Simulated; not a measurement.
The system is CrN.

```
Cr N
1.0
     2.60648    0.00000    0.00000
     0.00000    2.60648    0.00000
     0.00000    0.00000    2.60648
Cr N
1 1
Direct
  0.00000 0.00000 0.00000
  0.50000 0.50000 0.50000
```

The cell comes from a database or a generator and needn't be the stable form of this composition.

Base run:

| Property | Result |
| --- | --- |
| Program | unnamed code |
| Functional | PBE |
| Potentials or basis | built-in PAW |
| Cutoff | 420 eV |
| Density cutoff | 1680 eV |
| k mesh | 10 × 10 × 10 |
| Occupations | fermi-dirac, width 0.05 eV |
| Spin | collinear spin, ferromagnetic start |
| Starting moments | [3.0, 0.0] μB |
| Hubbard terms | Cr d U = 4 eV |

Its results: band gap on the k mesh none (metal or under the smearing width); pressure 24.4 GPa; net moment 3.00 μB per cell; site moments Cr +3.18; N -0.65 μB.

Q: After a change of settings the same cell gave: band gap on the k mesh none (metal or under the smearing width); pressure 33.4 GPa; net moment 3.00 μB per cell; site moments Cr +3.33; N -0.82 μB. Which change was it?
A. hubbard terms from Cr d U = 4 eV to Cr d U = 8 eV
B. hubbard terms from Cr d U = 4 eV to none; hubbard projectors from ortho-atomic (the default) to none
C. hubbard terms from Cr d U = 4 eV to Cr d U = 6 eV

A: C.

Caveats: the magnetic or orbital state may not be the lowest; a cell with one magnetic atom can't hold antiferromagnetic order, which such compounds often take; the pressure on the cell as given is tens of GPa (some runs).

Not every run made on this cell is shown here.

Wall time of the runs with 2 atoms in the input: PBE band structure, 4.6 s; PBE+U band structure (7 runs), 5.1 s to 2.1 min each. They ran on 2 threads of Arm Neoverse N1. Launch command: `dft run input.yaml --threads 2 --pin off --max-ram 5632MiB --backend cpu --events-out ev --progress --plain --runs-dir out`. The times give a sense of scale, and aren't a controlled comparison. The hosts were shared, so the times are rough. The program was a development build.
